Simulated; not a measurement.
# 6 guesses for Cd4P and where they end

The calculation used DFT PBE, scalar-relativistic, plane waves, PAW. All cells share a 420 eV cutoff and Γ-centred k meshes spaced about 0.3 Å⁻¹ or finer (0.25 for metals, 2π included). No spin polarisation in the final relaxations.

Each guess was relaxed in cell and atoms at zero pressure, within the symmetry of its start. All energies are static (0 K, no zero-point motion). Coordination counts Cd atoms around P (those within 1.25 times the shortest such distance or 1.15 times the sum of covalent radii).

```csv
guess,made from,start group,V start (Å³/atom),end group,V end (Å³/atom),coordination at the end,gap on mesh (eV),E over the lowest end (meV/atom)
1,PbF4 type,I4/mmm,21.8,I4/mmm,25.1,P 6,0,81
2,random cell,P-4m2,22.8,P-4m2,22.4,P 8,0,59
3,random cell,P4/nmm,23.6,P4/nmm,24.2,P 5,0,71
4,random cell,Pm-3m,23.4,Pm-3m,28.8,P 6,0,178
5,OsCl4 type,Cmmm,21.0,Cmmm,24.2,P 6,0,0
6,random cell,Fd-3m,23.5,?,?,?,?,?
```

Guess 6 as it starts:

```
Cd P
1.0
     0.00000    4.89600    4.89600
     4.89600    0.00000    4.89600
     4.89600    4.89600    0.00000
Cd P
8 2
Cartesian
  8.9094 8.9094 8.9094
  5.7786 5.7786 8.9094
  5.7786 8.9094 5.7786
  8.9094 5.7786 5.7786
  6.4614 6.4614 3.3306
  3.3306 3.3306 3.3306
  6.4614 3.3306 6.4614
  3.3306 6.4614 6.4614
  4.8960 4.8960 4.8960
  7.3440 7.3440 7.3440
```

Task: Fill in the missing row: what does this guess relax into, and where does it rank?

Result: It ends in space group Fd-3m (No. 227), with a = 10.019 Å, 25.1 Å³/atom and no gap. It lies 18 meV/atom over the lowest end, above guess 5 and below guess 2. Counting Cd atoms around P, this end has P 4 and the lowest (guess 5) has P 6.

```xyz
10
Lattice="0.0000 5.0095 5.0095 5.0095 0.0000 5.0095 5.0095 5.0095 0.0000" Properties=species:S:1:pos:R:3 pbc="T T T"
Cd    8.9724    8.9724    8.9724
Cd    6.0561    6.0561    8.9724
Cd    6.0561    8.9724    6.0561
Cd    8.9724    6.0561    6.0561
Cd    6.4677    6.4677    3.5513
Cd    3.5513    3.5513    3.5513
Cd    6.4677    3.5513    6.4677
Cd    3.5513    6.4677    6.4677
P     5.0095    5.0095    5.0095
P     7.5143    7.5143    7.5143
```

The zero of energy is the elements' standard structures at the same level; no fitted shifts are applied. The references include black phosphorus.

Task: Is the lowest end bound against the elements?

Result: No: its formation energy is +0.11 eV/atom. The separate elements lie lower, so it is unstable against them.

For metals, differences of a few meV/atom aren't resolved. A magnetic state wasn't ruled out in cells without spin, among them Cmmm, P-4m2, I4/mmm, Pm-3m. The reference form of P is held partly by dispersion forces, which this level lacks. With atoms moved at random, Cmmm (by 53 meV/atom) fell into a lower structure. Without a clear test, and held by symmetry: Fd-3m, P-4m2, P4/nmm, I4/mmm and Pm-3m. A lower structure may well exist outside this small set. Some candidate types were left out of the draw beforehand, so a known form may be missing.

Cost: 12 of the runs behind this (PBE cell relaxation; inputs of 5 to 10 atoms) took 5.5 s to 5.3 min of wall time each (median 59 s), on one thread of Intel Xeon Platinum 8375C (Ice Lake). Launch command: `dft run input.yaml --threads 1 --pin off --max-ram 2560MiB --backend cpu --events-out ev --progress --plain --runs-dir out`. The hosts were shared, so the times are rough. The program was a development build.
